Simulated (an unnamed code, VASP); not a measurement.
**Cross-check of BiN between VASP and the unnamed code**

Aim: how closely do two programs agree when they are given the same cell, functional and k mesh? The cell is generated by rule, not measured, and may not be a known phase. The cell is taken from a series of runs on this material, whose earlier steps may have relaxed, scaled, displaced or heated it; both programs get it as it stands.

Main program and level: unnamed code; plane waves, with VASP 6.6.1 beside it; PBEsol.

The structure was built from a prototype and need not be the compound's stable phase.

## Step 1: The structure

It takes space group Cmcm (No. 63, orthorhombic). Conventional cell: a = 5.035 Å, b = 5.400 Å, c = 5.036 Å, α = 90.00°, β = 90.00°, γ = 90.00°. Nearest to Bi lie 5 N at 2.24 to 2.56 Å. Nearest to N lie 5 Bi at 2.24 to 2.56 Å. Farther neighbours and most contacts between anions are not listed.

As a file:

```
Bi N
1.0
     2.51757   -2.70011    0.00000
     2.51757    2.70011    0.00000
     0.00000    0.00000    5.03639
Bi N
2 2
Cartesian
  2.5176 1.4483 1.2591
  2.5176 -1.4483 3.7773
  2.5176 1.7101 3.7773
  2.5176 -1.7101 1.2591
```

## Step 2: unnamed code: zone-centre phonons, PBEsol

The unnamed code runs on its default PAW (the set named soft_2) files.

Second derivatives magnify differences that forces hide, and they need a tight electronic threshold.

input.yaml

```yaml
crystal:
  lattice:
    - [2.5175700439, -2.7001052301, 0.0]
    - [2.5175700439, 2.7001052301, 0.0]
    - [0.0, 0.0, 5.0363908644]
  atoms:
    - { symbol: Bi, position: [0.2318115049, 0.7681884951, 0.25] }
    - { symbol: Bi, position: [0.7681884951, 0.2318115049, 0.75] }
    - { symbol: "N", position: [0.1833364124, 0.8166635876, 0.75] }
    - { symbol: "N", position: [0.8166635876, 0.1833364124, 0.25] }
kpoints:
  mp_grid: { grid: [8, 8, 6] }
hamiltonian:
  xc: pbesol
scf:
  occupations: { method: gaussian, width: 0.02 }
output:
  eigenvalues: true
phonons:
  method: dfpt
```

Launch:

```
$ dft run input.yaml --threads 4 --pin off --max-ram 7168MiB --backend cpu --events-out ev --progress --plain --runs-dir out
```

Numbers of over 12 decimals in the logs are rounded to 6 here.

The program printed:

```text
zone centre: on kpoints.mp_grid the ground state, and the responses unless they are solved on pairs of k-points, stand on 84 of the mesh's 384 k-points, reduced under 4 symmetry operations, with k and −k counted as one. Each operation leaves every solved displacement unchanged or reverses it
Engine: dft, aarch64-unknown-linux-gnu
Pseudopotentials: kind: paw
Pseudopotential: Bi, paw, valence charge 15, recommended cutoff 420 eV (normal), Bi.paw
Pseudopotential: N, paw, valence charge 5, recommended cutoff 420 eV (normal), N.paw
Functional definition: PBEsol
  exchange = pbesol_x
  correlation = pbesol_c
Crystal: 4 atoms, lattice volume = 68.472 Å³
Basis set: ecut = 420 eV, 1313 PW (Γ), exchange–correlation on 50×50×72 points (8 copies of the dense FFT grid, shifted against one another)
Bands: 24, of which v1, the nominal top of the filled ones, is band 20 counted from 1 (19 counted from 0)
Symmetry: 8 space group operations
k-points: 84 of 384 (irreducible under 4 space group operations, time reversal used)
Non-local potential: Bi, projectors of the file, l = 0: 2, l = 1: 2, l = 2: 2, l = 3: 2
Non-local potential: N, projectors of the file, l = 0: 2, l = 1: 2, l = 2: 1
PAW form: soft (Blöchl's): semilocal exchange-correlation on the pseudo side does not see the compensation charge
PAW frozen core: Bi, regenerated for the run's functional, and the local potential with it (the file was generated under x = pbe(κ = 0.804, μ = 0.219515), c = pbe(β = 0.066725))
PAW frozen core: N, regenerated for the run's functional, and the local potential with it (the file was generated under x = pbe(κ = 0.804, μ = 0.219515), c = pbe(β = 0.066725))
PAW one-centre angular grid: Bi, 590 points (default); XC on 64 Gauss nodes
PAW one-centre angular grid: N, 110 points (default); XC on 64 Gauss nodes
Initial density: superposition of atomic densities (neutral atoms: chi_scale 0, normalization atom), corrected by the library's trained network
Initial wavefunctions: pseudopotential atomic-orbital guess
Functional: x = pbesol(κ = 0.804, μ = 0.123457), c = pbesol(β = 0.046)
SCF iter   1: F=—  HF=-25238.465328 eV  |F-HF|=—  |Δ(HF+E_count)|=         —  Δρ=1.61e-2  dr2=2.18e-1  ethr=1.77e-3  ⟨swp⟩=6.4  Hψ=9547  notcnv=0
preconditioner: auto → none  [insulator: Δε(μ)=0.213 eV  Ē_g=17.783 eV  σ=0.020 eV  W_gap=1.00  n_scr=16 (ndim 8)  ℏωp=28.4 eV  f_vac=0.000  D(μ)=0.00/eV (n_scr^D=0)  ε∞_Penn≈3.5]
SCF iter   2: F=—  HF=-25238.423358 eV  |F-HF|=—  |Δ(HF+E_count)|=   4.20e-2  Δρ=4.24e-3  dr2=1.62e-2  ethr=5.44e-4  ⟨swp⟩=2.0  Hψ=3023  notcnv=0
SCF iter   3: F=—  HF=-25238.420413 eV  |F-HF|=—  |Δ(HF+E_count)|=   2.95e-3  Δρ=6.58e-4  dr2=2.10e-4  ethr=4.05e-5  ⟨swp⟩=2.0  Hψ=2826  notcnv=0
SCF iter   4: F=—  HF=-25238.420454 eV  |F-HF|=—  |Δ(HF+E_count)|=   4.17e-5  Δρ=2.15e-4  dr2=3.28e-5  ethr=5.24e-7  ⟨swp⟩=2.0  Hψ=3696  notcnv=0
SCF iter   5: F=—  HF=-25238.420451 eV  |F-HF|=—  |Δ(HF+E_count)|=   2.84e-6  Δρ=4.10e-5  dr2=4.21e-7  ethr=8.20e-8  ⟨swp⟩=2.0  Hψ=3694  notcnv=0
SCF iter   6: F=—  HF=-25238.420443 eV  |F-HF|=—  |Δ(HF+E_count)|=   8.29e-6  Δρ=8.64e-6  dr2=2.06e-8  ethr=1.05e-9  ⟨swp⟩=2.3  Hψ=3078  notcnv=0
SCF iter   7: F=—  HF=-25238.420443 eV  |F-HF|=—  |Δ(HF+E_count)|=   2.60e-8  Δρ=1.30e-6  dr2=8.38e-10  ethr=5.14e-11  ⟨swp⟩=2.0  Hψ=3690  notcnv=0
SCF iter   8: F=-25238.420443 eV  HF=-25238.420443 eV  |F-HF|=1.46e-11  |Δ(HF+E_count)|=  5.28e-10  Δρ=2.09e-7  dr2=9.07e-12  ethr=1.00e-12  ⟨swp⟩=5.2  Hψ=11934  notcnv=0
SCF 1 converged in 8 iterations: F = -25238.420443 eV  dr2 = 9.07e-12
  greatest PAW one-centre occupation: 0.991 electrons in one spin orbital (limit 2), on the Bi atom at site 1 (counted from 0), in its partial waves of l = 2
DFPT response loops at Γ: preconditioner auto → Resta (q_TF=auto, 2.494 Å⁻¹)  ε∞=19.9 (no band partly filled); β = 1.00, the filter's whole step (`scf.mixing.beta` (0.50) is not read by the response loops at its default; to damp them type it under 1.00, their step now; it binds the ground state too); Broyden in place of MSR1
SCF converged after 8 iterations
Free energy (F): -25238.420443 eV
Harris-Foulkes:  -25238.420443 eV  (|F-HF|=1.46e-11)
Internal energy: -25238.420443 eV  (E = F + TS)
E sigma→0 (E₀):  -25238.420443 eV
Fermi energy:    12.706389 eV
--- Per-component energies (eV) ---
  E_band       = -85.359198
  E_kinetic    = 857.372771
  E_local      = -2912.401363  (includes V_loc(G=0)·N_el)
  E_nonlocal   = 1222.133134
  E_hartree    = 899.935915
  E_xc         = -420.255602
  E_vxc        = -440.874294  (∫ρ·V_xc dr)
  E_paw        = -21262.307762  (= ΣΔE_a)
  E_vpaw       = -611.460548  (= ΣTr[D̂ρ^β])
  E_aug_tail   = -0.000731  (compensation charges beyond the density's cutoff)
  E_ewald      = -3623.132507
  E_core_change = 0.235702  (= ΣΔE_core)
  E_smearing   = -0.000000  (= −TS)
  E_closure    = -0.000000  (closes the sum)
  Σ components = -25238.420443   (vs F -25238.420443, Δ=0.00e0)
--- Band table (eV; the first three rows and the last of 84) ---
  k-point 0: bands = [... 16 lower, 8.8740, 10.3403, 10.4675, 10.6821, 16.2265, 17.0008, 17.2009, 18.3126]
  k-point 1: bands = [... 16 lower, 8.8701, 10.2413, 10.5385, 11.0249, 16.1103, 16.7959, 16.8177, 17.4890]
  k-point 2: bands = [... 16 lower, 9.0841, 9.9427, 10.1876, 11.8386, 15.5091, 15.9526, 16.0889, 16.3688]
  k-point 83: bands = [... 16 lower, 7.7649, 7.7649, 11.7630, 11.7630, 14.9753, 14.9753, 17.2065, 17.2065]
--- Phonons (Γ-DFPT): 6 representative perturbations + reference, on 84 of 384 k-points (Σ response iterations 18) ---
  k mesh reduced under 4 symmetry operations, with k and −k counted as one. Each operation leaves every solved displacement unchanged or reverses it
  ASR residual: 7.936e-5 → 0.000e0 eV/Å²; symmetrization residual: 8.651e-6 eV/Å²
  ASR residual per site (eV/Å²): 7.94e-5 7.94e-5 5.72e-5 5.72e-5
  Γ frequencies (cm⁻¹): -205.13 -102.08 -39.22 0.00 0.00 0.00 82.24 84.52 97.21 263.51 351.40 363.39
  non-analytic LO–TO correction: not included (Born effective charges unavailable; polar crystals: no LO–TO splitting at Γ)
```

Run time: 28 s. Hardware: 4 threads of Arm Neoverse V1, shared host; peak memory 0.77 GiB.

## Step 3: VASP: zone-centre phonons, PBEsol

The same cell, functional, mesh and smearing now go to VASP, with its own data sets.

Lines of VASP's logs that name or quote its potential files are left out.

INCAR

```
SYSTEM = BiN
PREC = Accurate
ENCUT = 600
EDIFF = 1E-08
NELM = 120
ISMEAR = 0
SIGMA = 0.02
LREAL = .FALSE.
ALGO = Normal
GGA = PS
NBANDS = 26
LORBIT = 11
LWAVE = .FALSE.
LCHARG = .FALSE.
ISIF = 2
IBRION = 8
LASPH = .TRUE.
GGA_COMPAT = .FALSE.
EFERMI = MIDGAP
KPAR = 2
```

POSCAR

```
BiN
1.0
    2.5175700439     -2.7001052301      0.0000000000
    2.5175700439      2.7001052301      0.0000000000
    0.0000000000      0.0000000000      5.0363908644
Bi N
2 2
Direct
    0.2318115049      0.7681884951      0.2500000000
    0.7681884951      0.2318115049      0.7500000000
    0.1833364124      0.8166635876      0.7500000000
    0.8166635876      0.1833364124      0.2500000000
```

KPOINTS

```
Automatic mesh
0
Gamma
8 8 6
0 0 0
```

The projector-augmented-wave data sets are Bi_d and N (PBE family, release 64).

Launch:

```
$ mpirun -np 2 vasp_std
```

The program printed:

```text
[banner, memory and clock lines left out]
running    2 mpi-ranks, on    1 nodes
 distrk:  each k-point on    1 cores,    2 groups
 distr:  one band on    1 cores,    1 groups

 POSCAR found type information on POSCAR BiN
 POSCAR found :  2 types and       4 ions
|                                                                             |
|               ----> ADVICE to this user running VASP <----                  |
|                                                                             |
|     You enforced a specific xc type in the INCAR file but a different       |
|     [... a line on the potential file left out ...]
|     I HOPE YOU KNOW WHAT YOU ARE DOING!                                     |
|                                                                             |

 LDA part: xc-table for (Slater+PW92), standard interpolation
 POSCAR, INCAR and KPOINTS ok, starting setup
 FFT: planning ... GRIDC
 FFT: planning ... GRID_SOFT
 FFT: planning ... GRID
 WAVECAR not read
 entering main loop
       N       E                     dE             d eps       ncg     rms          rms(c)
DAV:   1     0.457257259870E+03    0.45726E+03   -0.23154E+04  4376   0.216E+03
DAV:   2     0.292877015216E+02   -0.42797E+03   -0.41936E+03  4542   0.533E+02
DAV:   3    -0.245527036849E+02   -0.53840E+02   -0.52370E+02  5510   0.186E+02
DAV:   4    -0.270830793767E+02   -0.25304E+01   -0.25070E+01  4962   0.406E+01
DAV:   5    -0.271758884101E+02   -0.92809E-01   -0.92728E-01  5928   0.800E+00    0.111E+01
DAV:   6    -0.237019761619E+02    0.34739E+01   -0.27074E+01  5992   0.310E+01    0.543E+00
DAV:   7    -0.233318253925E+02    0.37015E+00   -0.32094E+00  4750   0.100E+01    0.254E+00
DAV:   8    -0.233219318248E+02    0.98936E-02   -0.62480E-01  5410   0.476E+00    0.103E+00
DAV:   9    -0.232989550277E+02    0.22977E-01   -0.94268E-02  5340   0.183E+00    0.358E-01
DAV:  10    -0.232997608166E+02   -0.80579E-03   -0.90293E-03  4760   0.567E-01    0.715E-02
DAV:  11    -0.232997295819E+02    0.31235E-04   -0.74007E-04  6668   0.145E-01    0.496E-02
DAV:  12    -0.232997200095E+02    0.95724E-05   -0.52597E-05  5068   0.592E-02    0.312E-02
DAV:  13    -0.232997152453E+02    0.47641E-05   -0.83541E-06  5402   0.216E-02    0.108E-02
DAV:  14    -0.232997133876E+02    0.18577E-05   -0.59740E-06  5956   0.160E-02    0.337E-03
DAV:  15    -0.232997134904E+02   -0.10272E-06   -0.46570E-07  4836   0.460E-03    0.151E-03
DAV:  16    -0.232997136239E+02   -0.13352E-06   -0.10501E-07  5150   0.261E-03    0.397E-04
DAV:  17    -0.232997136004E+02    0.23532E-07   -0.50944E-09  2294   0.519E-04    0.134E-04
DAV:  18    -0.232997135937E+02    0.66893E-08   -0.12457E-09  2242   0.332E-04
   1 F= -.23299714E+02 E0= -.23299714E+02  d E =-.405739E-09
 Linear response reoptimize wavefunctions to high precision
DAV:   1    -0.232997135935E+02    0.17462E-09   -0.47726E-10  2262   0.257E-04
DAV:   2    -0.232997135935E+02    0.16371E-10   -0.18211E-10  2226   0.123E-04
 Linear response DOF=           6
 Linear response progress:
  Degree of freedom:   1/  6
       N       E                     dE             d eps       ncg     rms          rms(c)
RMM:   1    -0.322695008000E+00   -0.32270E+00    0.46277E-01  9355   0.935E+00
RMM:   2    -0.329585145969E+00   -0.68901E-02   -0.22307E-02 11867   0.109E+00    0.554E-02
RMM:   3    -0.329313147917E+00    0.27200E-03   -0.19869E-03 12812   0.311E-01    0.324E-02
RMM:   4    -0.328741635079E+00    0.57151E-03   -0.15352E-04 12688   0.946E-02    0.626E-03
RMM:   5    -0.328775818843E+00   -0.34184E-04   -0.26799E-05 13562   0.322E-02    0.336E-03
RMM:   6    -0.328769837940E+00    0.59809E-05   -0.51470E-06 13091   0.127E-02    0.114E-03
RMM:   7    -0.328779935005E+00   -0.10097E-04   -0.14415E-06 13684   0.517E-03    0.626E-04
RMM:   8    -0.328787253165E+00   -0.73182E-05   -0.64738E-07 13402   0.224E-03    0.144E-04
RMM:   9    -0.328786578644E+00    0.67452E-06    0.12241E-07 13364   0.983E-04    0.564E-05
RMM:  10    -0.328786790937E+00   -0.21229E-06   -0.13241E-07 13911   0.475E-04    0.111E-05
RMM:  11    -0.328786896953E+00   -0.10602E-06    0.12996E-07 14239   0.236E-04    0.570E-06
RMM:  12    -0.328786944004E+00   -0.47051E-07    0.12439E-07 14212   0.120E-04    0.238E-06
RMM:  13    -0.328786907616E+00    0.36388E-07    0.14689E-07 14283   0.658E-05    0.818E-07
RMM:  14    -0.328786914954E+00   -0.73379E-08    0.51518E-08 12478   0.384E-05    0.351E-07
 first order change of Fermi-energy   0.73181E-03
 force on displaced ion       1 direction 1 :  -2.610  -0.006   0.000
 Linear response progress:
  Degree of freedom:   2/  6
       N       E                     dE             d eps       ncg     rms          rms(c)
RMM:   1    -0.323503445627E+00   -0.32350E+00    0.35352E-01  5796   0.883E+00
RMM:   2    -0.329907294643E+00   -0.64038E-02   -0.23686E-02  7359   0.123E+00    0.896E-02
RMM:   3    -0.329796080819E+00    0.11121E-03   -0.20810E-03  7912   0.351E-01    0.490E-02
RMM:   4    -0.329535199205E+00    0.26088E-03   -0.31356E-04  8026   0.113E-01    0.303E-02
RMM:   5    -0.329262722669E+00    0.27248E-03    0.55977E-05  7019   0.540E-02    0.855E-03
RMM:   6    -0.329250277227E+00    0.12445E-04    0.44976E-05  8220   0.257E-02    0.401E-03
RMM:   7    -0.329271030095E+00   -0.20753E-04    0.16393E-05  7469   0.115E-02    0.125E-03
[...]
first order change of Fermi-energy   0.15961E+00
 force on displaced ion       1 direction 2 :   0.000  -8.031   0.000
 Linear response progress:
  Degree of freedom:   3/  6
       N       E                     dE             d eps       ncg     rms          rms(c)
RMM:   1    -0.340518864463E+00   -0.34052E+00    0.43774E-01  7786   0.915E+00
RMM:   2    -0.347579769853E+00   -0.70609E-02   -0.23616E-02 10057   0.114E+00    0.602E-02
RMM:   3    -0.347593205993E+00   -0.13436E-04   -0.21942E-03 10717   0.316E-01    0.335E-02
RMM:   4    -0.347215057941E+00    0.37815E-03   -0.14075E-04 10983   0.950E-02    0.104E-02
RMM:   5    -0.347170370928E+00    0.44687E-04   -0.88411E-05 11268   0.340E-02    0.275E-03
RMM:   6    -0.347160810387E+00    0.95605E-05   -0.34213E-05 11203   0.132E-02    0.127E-03
RMM:   7    -0.347166699211E+00   -0.58888E-05   -0.17886E-05 11340   0.555E-03    0.837E-04
RMM:   8    -0.347181895556E+00   -0.15196E-04   -0.30000E-05 11376   0.256E-03    0.132E-04
RMM:   9    -0.347178978654E+00    0.29169E-05   -0.15685E-05 11421   0.116E-03    0.348E-05
RMM:  10    -0.347178901626E+00    0.77028E-07   -0.12647E-05 11901   0.566E-04    0.171E-05
RMM:  11    -0.347178415333E+00    0.48629E-06   -0.50771E-06 11971   0.299E-04    0.789E-06
RMM:  12    -0.347178453104E+00   -0.37771E-07   -0.39790E-06 11776   0.159E-04    0.303E-06
RMM:  13    -0.347178152971E+00    0.30013E-06   -0.98140E-07 11993   0.890E-05    0.106E-06
RMM:  14    -0.347178186408E+00   -0.33438E-07   -0.12289E-06 11114   0.529E-05    0.814E-07
RMM:  15    -0.347178118639E+00    0.67769E-07   -0.43457E-07  9611   0.339E-05    0.620E-07
RMM:  16    -0.347178123636E+00   -0.49973E-08   -0.35019E-07 10457   0.244E-05    0.135E-07
RMM:  17    -0.347178103189E+00    0.20447E-07   -0.14822E-07  7248   0.177E-05    0.161E-07
RMM:  18    -0.347178102472E+00    0.71749E-09   -0.12689E-07  6485   0.146E-05    0.949E-08
 first order change of Fermi-energy  -0.17006E-03
 force on displaced ion       1 direction 3 :   0.000  -0.000  -3.270
 Linear response progress:
  Degree of freedom:   4/  6
       N       E                     dE             d eps       ncg     rms          rms(c)
RMM:   1    -0.235658916636E+00   -0.23566E+00    0.68692E-02 12956   0.214E+00
RMM:   2    -0.227439968140E+00    0.82189E-02   -0.83286E-03 11288   0.588E-01    0.898E-02
RMM:   3    -0.228230222163E+00   -0.79025E-03   -0.98041E-04 12296   0.195E-01    0.506E-02
RMM:   4    -0.228929940099E+00   -0.69972E-03   -0.21877E-04 12442   0.907E-02    0.153E-02
RMM:   5    -0.228995198306E+00   -0.65258E-04   -0.28199E-05 13171   0.358E-02    0.315E-03
RMM:   6    -0.228966079628E+00    0.29119E-04   -0.38789E-06 12790   0.105E-02    0.181E-03
RMM:   7    -0.228959985773E+00    0.60939E-05    0.97953E-08 13048   0.368E-03    0.118E-03
RMM:   8    -0.228957394263E+00    0.25915E-05   -0.21599E-07 12838   0.177E-03    0.168E-04
RMM:   9    -0.228956998577E+00    0.39569E-06    0.85204E-09 13732   0.570E-04    0.847E-05
RMM:  10    -0.228956665425E+00    0.33315E-06    0.14540E-07 13459   0.199E-04    0.321E-05
RMM:  11    -0.228956466108E+00    0.19932E-06    0.94695E-08 13760   0.856E-05    0.825E-06
RMM:  12    -0.228956425640E+00    0.40468E-07    0.51482E-08 13847   0.337E-05    0.221E-06
RMM:  13    -0.228956426255E+00   -0.61509E-09   -0.17699E-08 14117   0.144E-05    0.587E-07
 first order change of Fermi-energy  -0.48994E-03
 force on displaced ion       3 direction 1 :   0.220   0.009   0.000
 Linear response progress:
  Degree of freedom:   5/  6
       N       E                     dE             d eps       ncg     rms          rms(c)
RMM:   1    -0.237821927222E+00   -0.23782E+00    0.59351E-02  8052   0.240E+00
RMM:   2    -0.226661450285E+00    0.11160E-01   -0.77473E-03  6796   0.634E-01    0.112E-01
RMM:   3    -0.227562353671E+00   -0.90090E-03   -0.16033E-03  7478   0.230E-01    0.574E-02
RMM:   4    -0.227968183694E+00   -0.40583E-03   -0.24967E-04  7390   0.874E-02    0.362E-02
RMM:   5    -0.228315433303E+00   -0.34725E-03   -0.80290E-05  7728   0.529E-02    0.120E-02
RMM:   6    -0.228337891198E+00   -0.22458E-04   -0.20087E-05  7850   0.189E-02    0.608E-03
RMM:   7    -0.228319058062E+00    0.18833E-04   -0.23775E-06  7343   0.964E-03    0.132E-03
RMM:   8    -0.228315503275E+00    0.35548E-05   -0.30926E-06  8096   0.346E-03    0.593E-04
RMM:   9    -0.228314058372E+00    0.14449E-05   -0.19917E-07  7248   0.135E-03    0.867E-05
RMM:  10    -0.228314227949E+00   -0.16958E-06   -0.87650E-07  8521   0.484E-04    0.415E-05
RMM:  11    -0.228314147781E+00    0.80168E-07    0.89225E-09  8230   0.179E-04    0.995E-06
RMM:  12    -0.228314105970E+00    0.41811E-07   -0.14427E-07  8458   0.676E-05    0.441E-06
RMM:  13    -0.228314092122E+00    0.13848E-07    0.58281E-09  8415   0.261E-05    0.977E-07
RMM:  14    -0.228314089955E+00    0.21663E-08   -0.19899E-08  8344   0.116E-05    0.338E-07
 first order change of Fermi-energy   0.12868E+00
 force on displaced ion       3 direction 2 :   0.000  -6.286   0.000
 Linear response progress:
  Degree of freedom:   6/  6
       N       E                     dE             d eps       ncg     rms          rms(c)
RMM:   1    -0.242321012836E+00   -0.24232E+00    0.69306E-02 10816   0.214E+00
RMM:   2    -0.233547693193E+00    0.87733E-02   -0.87659E-03  9548   0.584E-01    0.964E-02
RMM:   3    -0.234242157755E+00   -0.69446E-03   -0.95472E-04 10319   0.191E-01    0.549E-02
RMM:   4    -0.234921684737E+00   -0.67953E-03   -0.19565E-04 10511   0.887E-02    0.159E-02
RMM:   5    -0.235016786447E+00   -0.95102E-04   -0.11905E-05 11113   0.357E-02    0.330E-03
RMM:   6    -0.234993247148E+00    0.23539E-04   -0.99719E-06 10761   0.105E-02    0.197E-03
RMM:   7    -0.234982892523E+00    0.10355E-04   -0.12664E-06 10953   0.375E-03    0.112E-03
RMM:   8    -0.234982169509E+00    0.72301E-06   -0.14339E-06 10793   0.166E-03    0.187E-04
RMM:   9    -0.234981483045E+00    0.68646E-06   -0.33056E-07 11726   0.548E-04    0.686E-05
RMM:  10    -0.234981241953E+00    0.24109E-06    0.30090E-07 11340   0.193E-04    0.237E-05
RMM:  11    -0.234981059096E+00    0.18286E-06    0.13744E-07 11356   0.826E-05    0.908E-06
RMM:  12    -0.234981040756E+00    0.18340E-07    0.11665E-07 11726   0.318E-05    0.192E-06
RMM:  13    -0.234981045291E+00   -0.45348E-08   -0.32750E-08 11275   0.128E-05    0.520E-07
 first order change of Fermi-energy   0.31643E-03
 force on displaced ion       3 direction 3 :   0.000  -0.023  -0.806
 Linear response finished
```

Hardware: 2 MPI ranks of Intel Xeon Platinum 8559C (Emerald Rapids), shared host.

(Continued in part 2 of 2.)

[Lines on the potential files, build, host, timing and source positions are cut from VASP's logs without a mark.]

[Logs are printed without paths, hosts, clocks, repeated set-up lines and the standing remarks that a program may print on its own settings, such as how far it seeks lower states.]

[Hosts, paths, dates, database ids (printed as entryN), source tags and the programs' standing remarks are cut or masked in the printed files.]

[VASP runs that did not converge can be left out without a line of their own.]
